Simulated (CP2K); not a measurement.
# RuN in CP2K: the effect of functional

Crystal: RuN.

```xyz
2
Lattice="3.4612 0.0000 0.0000 1.7306 2.9975 0.0000 1.7306 0.9992 2.8261" Properties=species:S:1:pos:R:3 pbc="T T T"
Ru    0.0000    0.0000    0.0000
N     1.7306    0.9992    0.7065
```

The cell comes from a database or a generator and needn't be the stable form of this composition.

Alike in all runs:

| Quantity | Value |
| --- | --- |
| Program | CP2K 2026.2 |
| Task | atomic charges |
| Potentials or basis | POTENTIAL_UZH Ru GTH-PBE-q16, N GTH-PBE-q5; TZVP-MOLOPT-PBE-GTH basis |
| Density cutoff | 9184 eV |
| k mesh | 9 × 9 × 9 |
| Occupations | fermi-dirac, width 0.05 eV |
| Spin | no spin polarisation |

```tsv
functional	pressure (GPa)
LDA	-42.4
PBEsol	-39.4
PW91	-33.4
RPBE	?
OLYP	-33.9
HLE17	-43.5
```

Question: What does the run with functional RPBE give?

Answer: Pressure -30.4 GPa.

Caveats: the potentials were made for another functional, which shifts forces and pressure; the basis of atomic orbitals isn't converged, which shifts pressures, moduli and gaps; the pressure on the cell as given is tens of GPa (some runs); the potentials were made for a functional far from this one (some runs); the cell as given lies far from equilibrium (some runs).

Runs at the PBE level aren't shown here.

Cost: 6 timed runs behind this (inputs of 2 atoms) took 55 s to 3 min of wall time each (median 57 s), on one thread of Arm Neoverse V1. Launch command: `OMP_NUM_THREADS=1 cp2k.psmp -i run_charges.inp -o run_charges.out`. The hosts were shared with other jobs.
